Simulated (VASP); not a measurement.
# MoSe2 (Fm-3m) in VASP: notebook, part 2 of 2

VASP 6.6.1. The steps go on from the part before.

**6. The runs side by side**

| smearing | share of exact exchange | other keys | gap on the mesh (eV) | pressure (GPa) |
| --- | --- | --- | --- | --- |
| fermi-dirac 0.05 eV | 0.3 | - | none | -10.3 |
| fermi-dirac 0.05 eV | 0.4 | - | none | -11.8 |
| fermi-dirac 0.05 eV | 0.5 | - | none | -10.7 |
| gaussian 0.2 eV | 0.05 | ISMEAR = 0; SIGMA = 0.2 | none | -6.0 |

Alike in all rows: task single point; level HSE(alpha, omega); potentials or basis VASP PAW PBE potentials, release 64 (Mo_sv, Se); no spin polarisation; cell as given; k mesh 4 × 4 × 4; cutoff (eV) 520; the mesh is coarse, so values aren't converged.

Caveats: all runs use coarse meshes; the PAW data sets were made with another functional, which shifts forces and pressure a little.

Total energies depend on the potentials used, so only differences within one code and one set of settings carry meaning.

Launch command: `mpirun -np 1 vasp_std > vasp.out`.
